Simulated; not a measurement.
# Stability of a relaxed cell of CdHgSe₄

Atoms and cell were relaxed at zero pressure (-48.2 % in volume from the start). The relaxed cell:

```
Hg Se Cd
1.0
     0.00000    0.00000    5.17684
     4.00357   -4.00357    2.58842
     4.00357    4.00357   -2.58842
Hg Se Cd
1 4 1
Cartesian
  0.0000 0.0000 0.0000
  1.7086 2.0048 0.6414
  6.0084 2.2950 1.9470
  6.2986 -2.0048 0.6414
  1.9988 -2.2950 7.1238
  4.0036 0.0000 3.8826
```

Space group I-4 (No. 82); conventional cell a = 8.007 Å, b = 8.007 Å, c = 5.177 Å, α = 90.00°, β = 90.00°, γ = 90.00°.

Computed with plane-wave PAW DFT: r2SCAN, 500 eV cutoff, 5×5×5 Γ-centred mesh, gaussian occupations of width 0.032 eV. Spin: none; no U, no spin-orbit coupling.

Q: Where does it lie against the elements?

A: -0.166 eV an atom at 0 K against the elements' lowest computed crystals and the free molecules of gases, with no empirical correction.

Q: Is it stable against splitting into other phases?

A: Among the phases that we computed and relaxed alike, the lowest mixture with other formulas is 33 % Se + 33 % CdSe + 33 % HgSe (shares of atoms). The cell lies 174 meV an atom above it, so it would gain by splitting into them.

The start was: a known structure type with other elements put in, at an estimated volume. An invented cell need not be a known compound.

Caveats: differences under 20 meV an atom lie within the error of meshes and cutoff; the relaxation keeps the start's symmetry, so a distorted cell may lie lower; no spin-orbit coupling, which can move compounds of heavy elements by tens of meV.

Time and hardware: the run behind this (6 atoms in its input) needed 16 min on 2 threads (processor not recorded). Launch command: `dft run input.yaml --threads 2 --pin off --max-ram 2560MiB --backend cpu --events-out ev --progress --plain --runs-dir out`. The program was a development build.
